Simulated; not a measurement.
# Notes on MgSe

```xyz
2
Lattice="0.0000 2.7122 2.7122 2.7122 0.0000 2.7122 2.7122 2.7122 0.0000" Properties=species:S:1:pos:R:3 pbc="T T T"
Mg    0.0000    0.0000    0.0000
Se    2.7122    2.7122    2.7122
```

Level: PBE, no spin polarisation; 420 eV; 8×8×8 Γ-centred mesh; fermi-dirac occupations (width 0.1 eV); the program, fixed geometry.

Stress: The pressure is 3.1 GPa (compression positive), so with the atoms held at these fractions the cell would first expand.
Electronic structure: The gap is 1.85 eV, indirect (the least direct gap found is 2.71 eV).
Band edges: Within 0.7 eV of the edges, the states project mainly on Se p (97 %) below the gap and on Mg s (79 %) above it.
Charges: Bader charges in e: Mg +1.64, Se -1.64. In the mean Mg gives up most and Se takes most.

Origin: a known structure type with other elements, at an estimated volume, so it need not be a known compound.

Cost: the run behind this (2 atoms in its input) needed 6.5 s of wall time on one thread (processor not recorded). The program was a development build.
